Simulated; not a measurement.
# HfCo: reading a single point

```
Hf Co
1.0
     3.37504    0.00000    0.00000
     0.00000    3.37504    0.00000
     0.00000    0.00000    3.37504
Hf Co
1 1
Direct
  0.50000 0.50000 0.50000
  0.00000 0.00000 0.00000
```

Level: PBE, no spin polarisation; 420 eV; 10×10×10 Γ-centred mesh; fermi-dirac occupations (width 0.1 eV); the program, fixed geometry.

Task: Are the atoms at rest?

Result: The forces vanish by the symmetry of the sites.

Task: Is it stable against the elements?

Result: -0.07 eV an atom against the elements' usual phases (free molecules for gases, crystals otherwise, with no correction for O₂ or N₂), so it is bound against them; other compounds may still compete. Relaxing would lower it.

Task: What do density and ELF say about some of the short contacts?

Result: Hf–Co at 2.92 Å: least valence density 0.21 e/Å³ and ELF 0.26 there. Hf–Hf at 3.38 Å: least valence density 0.14 e/Å³ and ELF 0.24 there. Co–Co at 3.38 Å: least valence density 0.15 e/Å³ and ELF 0.42 there. Both are smooth PAW fields, read partly inside the augmentation spheres.

Task: Is there a gap?

Result: It is a metal, with about 3 states/eV a cell as the mean within 0.25 eV of the Fermi level, mostly Co d (65 %) and Hf d (23 %).

Task: Give the Bader charges.

Result: Bader charges in e: Hf +1.22, Co -1.22. In the mean Hf gives up most and Co takes most.

Origin: a known structure type with other elements, at an estimated volume, so it need not be a known compound. Caveats: no spin polarisation, so a magnetic state may lie lower; atoms or cell far from equilibrium.

Time and hardware: the run behind this (2 atoms in its input) took 13 s of wall time on one thread (processor not recorded). The program was a development build.
